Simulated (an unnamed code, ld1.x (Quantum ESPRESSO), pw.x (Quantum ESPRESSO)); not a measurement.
## Equation-of-state test of one TM potential (Ce)

ld1.x (Quantum ESPRESSO) 7.5 input, shortened:

```
&input
   title='Ce', zed=58., rel=1, dft='PBE', iswitch=3,
   config='[Xe] 4f1 5d1 6s2 6p0'
 /
 &inputp
   pseudotype=2, tm=.true., lloc=0,
   nlcc=.true., rcore=1.00
 /
4
6P  2  1   0.00   0.00  4.15  4.15  0.0
5D  3  2   1.00   0.00  3.20  3.20  0.0
4F  4  3   1.00   0.00  1.75  1.75  0.0
6S  1  0   2.00   0.00  4.00  4.00  0.0
 &test
   configts(1)='4f1 5d1 6s2 6p0'
 /
```

Atomic tests: cutoffs needed: 110 Ry and 140 Ry (the cutoffs (Ry, on a coarse ladder) from which the occupation-weighted sum of valence levels, in a spherical-Bessel basis at the reference potential, stays within 10 and 1 mRy of its value at 400 Ry); ghost test: no extra level below or beside the all-electron valence levels (p, d, f, s tested) (spherical-Bessel basis up to 400 Ry, 20 bohr box); configuration tests: 6 of 7 tests not solved or not reliable.

Crystal test: bcc Ce in pw.x 7.5, no spin, 12³ k-points, Fermi–Dirac smearing 0.01 Ry, cutoffs 170/680 Ry. The reference is all-electron LAPW (unnamed code) with the same functional, mesh and smearing; V0 and B0 come from Birch–Murnaghan fits to the pressures at five volumes. Errors are pseudo minus all-electron; Δ is the rms difference of the E(V) curves that follow from these fits, minima aligned, over ±6 % about the mean V0. Mesh and smearing are coarse, so the numbers serve the comparison and aren't converged zero-temperature values; the lattice is a test structure that the element need not adopt. Spin polarisation and strong correlation are left out, which matters for this element.

All-electron: a0 = 3.858 Å (V0 = 28.70 Å³/atom), B0 = 24.6 GPa.

Q: How far does the potential miss the all-electron equation of state?

A: mean pressure error (GPa): +4.48. The pressure does not cross zero within the volumes sampled, so no fit is given. The largest radius (4.15 bohr) exceeds half the bond length (3.15 bohr), so the spheres overlap, which is one possible source of error among others. This is a poor potential for the solid. Atomic configuration tests: 6 of 7 tests not solved or not reliable.

```tsv
V (Å³/atom)	P all-electron (GPa)	P pseudo (GPa)
27.170	1.47	6.42
27.885	0.74	5.47
28.600	0.09	4.58
29.315	-0.50	3.72
30.030	-1.04	2.95
```

Q: At the middle volume, how do free energy and pressure move when the wave cutoff is lowered (ecutrho kept at four times it)?

A:

```
cutoff (Ry)  shift of F (meV/atom)  shift of P (GPa)
        102                 +163.5             -7.18
        136                   +4.3             -0.17
```

The run at the middle volume (72 k-points, 18 iterations) took about 2.1 min on one core of a shared host (Neoverse-V2, 96 threads, 742 GiB, load 28).
